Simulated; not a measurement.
ZnCl$_{2}$, a known structure type with other elements, at an estimated volume

```
Zn Cl
1.0
     3.73096    0.00000    0.00000
    -1.86548    3.23111    0.00000
     0.00000   -2.15407    5.94226
Zn Cl
1 2
Direct
  0.00000 0.00000 0.00000
  0.25000 0.50000 0.75000
  0.75000 0.50000 0.25000
```

Method: r2SCAN, no spin polarisation; PAW, plane waves to 500 eV, 8×8×8 Γ-centred mesh, fermi-dirac occupations (width 0.0502 eV), atoms fixed.

**Question.** What is the band gap?

**Answer.** The gap is 3.90 eV, indirect (the least direct gap found is 4.00 eV). A semilocal functional usually gives too small a gap.

**Question.** Describe some of the short contacts.

**Answer.** Zn–Cl at 2.62 Å: least valence density 0.25 e/Å³ and ELF 0.18 there. Both are smooth PAW fields, read partly inside the augmentation spheres.

**Question.** What is the character of the valence top and the conduction bottom?

**Answer.** Within 0.7 eV of the edges, the states project mainly on Cl p (95 %) below the gap and on Zn s (64 %) and Cl p (26 %) above it.

**Question.** How is the charge shared?

**Answer.** Bader charges in e: Zn +1.22, Cl -0.61. In the mean Zn gives up most and Cl takes most.

Origin: a known structure type with other elements, at an estimated volume, so it need not be a known compound.

The run behind this (3 atoms in its input) needed 29 s of wall time on one thread (processor not recorded). The program was a development build.
